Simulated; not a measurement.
The elements of this relaxed trial crystal are hidden behind letters.

```
lattice vectors (Å)
   6.4474    0.0000    0.0000
   0.0000    6.4474    0.0000
   0.0000    0.0000    6.4474
fractional positions
X 0.1944 0.5000 0.5000
X 0.8056 0.5000 0.5000
X 0.5000 0.1944 0.5000
X 0.5000 0.8056 0.5000
X 0.5000 0.5000 0.1944
X 0.5000 0.5000 0.8056
Z 0.5000 0.0000 0.0000
Z 0.0000 0.5000 0.0000
Z 0.0000 0.0000 0.5000
Z 0.0000 0.0000 0.0000
```

Level of theory: DFT PBE, scalar-relativistic, plane waves, PAW. Plane waves to 420 eV, a 6×6×6 mesh through Γ for the 10-atom cell and 0.10 eV Gaussian smearing; no spin polarisation.

```
Space group                               : Pm-3m (No. 221)
Conventional cell                         : a = 6.447 Å
Volume per atom                           : 26.80 Å³
Density                                   : 7.88 g/cm³
Energy over the elements                  : +0.30 eV/atom
Gap on the 6×6×6 mesh of the 10-atom cell : 0 eV (a metal)
```

Energies are uncorrected and count from the elements' standard states at the same level.

Question: X is a p-block element of period 4 and Z is a p-block element of period 6. Which elements are they?

Answer: X = Ge, Z = Bi, so the formula is Ge3Bi2. Density times volume gives a mean mass of 7.88 × 26.80/1.6605 = 127.2 u per atom, and this set has 127.2 u. Ge has 1 Ge at 2.51 Å, 4 Ge at 2.79 Å and 4 Bi at 3.46 Å; around Bi on a site of symmetry 4/mmm lie 2 Bi at 3.22 Å and 8 Ge at 3.46 Å; Bi on a site of symmetry m-3m has 6 Bi at 3.22 Å. Other sets within the hints have nearly the same mass, so mass alone doesn't settle it; this one was computed.

Spin–orbit coupling, which can matter for Bi, is left out. A structure relaxed within its symmetry needn't be a true minimum. Another cell of the same search, in R-3m, lies 98 meV/atom lower, so this cell isn't the stable form at this level.

Run times: 3 of the runs behind this (PBE cell relaxation; inputs of 5 to 10 atoms) took 63 s to 13 min of wall time each, on one thread of Arm Neoverse N1. Launch command: `dft run input.yaml --threads 1 --pin off --max-ram 2560MiB --backend cpu --events-out ev --progress --plain --runs-dir out`. The hosts were shared, and the program was a development build.
